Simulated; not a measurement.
Computed with an electronic-structure code, DFT PBE, scalar-relativistic, plane waves, PAW. Settings: cutoff 420 eV, Γ-centred meshes spaced at most about 0.3 Å⁻¹, and about 0.25 Å⁻¹ or finer for metals (2π included), Gaussian smearing. Collinear spin in cells that started with moments and kept them past the coarse steps, no spin elsewhere.

All energies are static (0 K, no zero-point motion). All come from trial cells, and lower structures may exist.

Question: These unrelaxed guesses for VMoS4 are each relaxed within their symmetry. Order them by the energy at which they end, lowest first.
A.

```
CELL_PARAMETERS angstrom
3.42514 0.00000 0.00000
-1.71257 2.96626 0.00000
0.00000 0.00000 12.43038
ATOMIC_POSITIONS crystal
V 0.00000 0.00000 0.00000
Mo 0.00000 0.00000 0.50000
S 0.66667 0.33333 0.38031
S 0.66667 0.33333 0.88031
S 0.33333 0.66667 0.11969
S 0.33333 0.66667 0.61969
```

B.

```
CELL_PARAMETERS angstrom
3.32627 0.00000 0.00000
-1.66313 2.88063 0.00000
0.00000 0.00000 13.18034
ATOMIC_POSITIONS crystal
V 0.66667 0.33333 0.50000
Mo 0.33333 0.66667 0.00000
S 0.33333 0.66667 0.61723
S 0.66667 0.33333 0.11723
S 0.33333 0.66667 0.38277
S 0.66667 0.33333 0.88277
```

Answer: B (ends in P-6m2, 0 meV/atom), A (ends in P-3m1, 148 meV/atom).

No dispersion correction is applied, so the spacing and binding between layers, chains or molecules are poorly described (P-6m2, P-3m1), and this can change margins and order among such cells. No Hubbard U is applied to the 3d shell of V. The magnetic state reached may not be the lowest. Cells relaxed within their symmetry can be saddle points. Some structure types and database cells were kept out of the candidates from the start, so a known form may be missing.

Of two of the runs behind this (PBE cell relaxation; inputs of 6 atoms), the shorter needed 7.9 min of wall time and the longer 9.1 min, on one thread of Intel Xeon at 2.7 GHz. Launch command: `dft run input.yaml --threads 1 --pin off --max-ram 2560MiB --backend cpu --events-out ev --progress --plain --runs-dir out`. The hosts were shared, so the times are rough. The program was a development build.
